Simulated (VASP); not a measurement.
CrI2:

```xyz
3
Lattice="0.0000 3.5951 3.5951 3.5951 0.0000 3.5951 3.5951 3.5951 0.0000" Properties=species:S:1:pos:R:3 pbc="T T T"
Cr    0.0000    0.0000    0.0000
I     1.7976    1.7976    1.7976
I     5.3927    5.3927    5.3927
```

Measurements of this composition are mostly on another form, of space group No. 36.

Base run:

* Program: VASP 6.6.1
* Functional: PBE
* Potentials or basis: VASP PAW PBE potentials, release 64 (Cr_pv, I)
* Cutoff: 520 eV
* k mesh: 5 × 5 × 5
* Occupations: gaussian, width 0.05 eV
* Spin: collinear spin, ferromagnetic start
* Starting moments: [3.0, 0.0, 0.0] μB
* Hubbard terms: Cr d U = 7 eV

Its results: band gap on the k mesh none (metal or under the smearing width); pressure 3.9 GPa; net moment 4.00 μB per cell; site moments Cr +4.34; I -0.28 μB.

Question: The run is repeated on the same cell with these changes: functional from PBE to PBEsol; hubbard terms from Cr d U = 7 eV to Cr d U = 4 eV. What comes out?

Answer: Band gap on the k mesh none (metal or under the smearing width); pressure 0.9 GPa; net moment 4.00 μB per cell; site moments Cr +4.15; I -0.22 μB.

Several settings changed at once, so the effect can't be laid on one alone.

Caveats: the PAW data sets were made with another functional, which shifts forces and pressure a little (some runs).

Wall-clock times with 3 atoms in the input: PBE+U single point, 73 s; PBEsol+U single point, 75 s. They ran on one MPI rank of Intel Xeon Platinum 8259CL (Skylake/Cascade Lake). Launch command: `mpirun -np 1 vasp_std > vasp.out`. This isn't a like-for-like benchmark. The hosts were shared with other jobs, which can slow a run.
